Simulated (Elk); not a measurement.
**A metal with nuclear charge 73.95 (Ta–W)**

The nuclei carry fractional charges, and the cell as many electrons: an alchemical model of alloying.

Elk 11.2.3 (with local patches), all-electron APW+lo, LDA, scalar-relativistic bands, R·Kmax = 7.5, lmax = 8, energies extrapolated to zero smearing, Fermi–Dirac smearing of 0.054 eV, spheres of 2.52 bohr, meshes bcc 17×17×17, fcc 16×16×16, hcp 15×15×8; all structures at 17.07 Å³/atom, hcp at c/a = 1.62. For eight real non-magnetic metals such differences agreed with a second LAPW code within 2 meV/atom on the same meshes, but the meshes themselves leave up to 10 meV/atom. N(EF) comes from the interpolated density of states. The volume was set, not relaxed.

Task: Which structure is lowest at this volume?

Result: bcc, 472 meV/atom below fcc:

| structure | E − E(bcc, no spin) (meV/atom) | N(EF), interpolated DOS (states/eV/atom) |
| --- | --- | --- |
| bcc | 0.0 | 0.42 |
| fcc | 472.1 | 1.27 |
| hcp | 554.6 | 1.54 |

Run times: 3 timed runs behind this took 44 s to 1.8 min of wall time each, on one thread of Arm Neoverse N1. Launch command: `OMP_NUM_THREADS=1 elk`. The hosts were shared with other jobs.
